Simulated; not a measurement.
An input (plane waves, PAW) for ThSi in the CsCl-type structure that has something wrong with it:

```yaml
crystal:
  lattice:
    - [3.6379295897, 0.0, 0.0]
    - [0.0, 3.6379295897, 0.0]
    - [0.0, 0.0, 3.6379295897]
  atoms:
    - { symbol: Th, position: [0.0, 0.0, 0.0] }
    - { symbol: Si, position: [0.5, 0.5, 0.5] }
basis:
  ecutwfc: 500
  ecutrho_ratio: 1
kpoints:
  mp_grid: { grid: [10, 10, 10] }
hamiltonian:
  xc: r2scan
scf:
  occupations: { method: gaussian, width: 0.05 }
  max_iter: 80
output:
  forces: true
  stress: true
```

Launched as:
```sh
dft run input.yaml --threads 2 --pin off --max-ram 3072MiB --backend cpu --events-out ev --progress --plain --runs-dir out
```

What is wrong with it?

A density cutoff of only 1 times the waves' cutoff, where the density, a product of two waves, needs 4 times. Against the sound input: basis.ecutrho_ratio: 4 → 1 (the cap on iterations is only a precaution).

What the program printed:

```
Warning: basis.ecutrho_ratio = 1 (ecutrho = 500 eV) is below the records' recommended 2000 eV
```

SCF trace (energy estimate counted from the last row):
| iteration | ΔE (eV) | density residual (eV) |
| --- | --- | --- |
| 1 | 0.053 | 3.53e-2 |
| 2 | 1.0e-03 | 5.77e-3 |
| 3 | 8.5e-04 | 1.58e-3 |
| 4 | -2.9e-05 | 2.47e-4 |
| 5 | -3.0e-06 | 5.33e-5 |
| 6 | 1.0e-06 | 2.89e-7 |
| 7 | 0.000 | 7.50e-8 |

```
SCF 1 converged in 7 iterations: F = -13884.427148 eV  dr2 = 7.50e-8
SCF converged after 7 iterations
Free energy (F): -13884.427148 eV
E sigma→0 (E₀):  -13884.425474 eV
Entropy (-TS):   -0.003349 eV (-1.674 meV/atom)
Fermi energy:    13.434150 eV
--- Forces (eV/Å), atoms counted from 1 ---
  atom   1  Th     0.00000000     0.00000000     0.00000000
  atom   2  Si     0.00000000     0.00000000     0.00000000
--- Stress (GPa, compression-positive) ---
        1.210465       0.000000       0.000000
        0.000000       1.210465       0.000000
        0.000000       0.000000       1.210465
  P = ⅓ Tr σ = 1.2105 GPa (12.105 kbar)
settings of this run that can trade accuracy for cost: basis.ecutrho_ratio < 4. Do not mix this run's numbers with those of runs without the same settings; the input reference describes each key
```

The run converged all the same; its warnings (cutoff below recommended) point to the fault. Its energy lies -34 meV/atom from the sound one. It ran for 3 s on 2 threads of Arm Neoverse V1 (shared host), peak memory 0.38 GiB. The run before the change (r²SCAN, 500 eV, 10×10×10 mesh) gave:

```tsv
run	P (GPa)	gap on the mesh (eV)	cell moment (μB)	largest force component (eV/Å)
sound	0.0	metal	–	0.000
spoiled	1.2	metal	–	0.000
```

This is a trial structure; measured cells of the compound in the Crystallography Open Database are in space group Pnma.

Of that run: A displaced or strained copy of the relaxed cell lay 7.4 meV/atom lower, so the structure isn't a true minimum at this level.
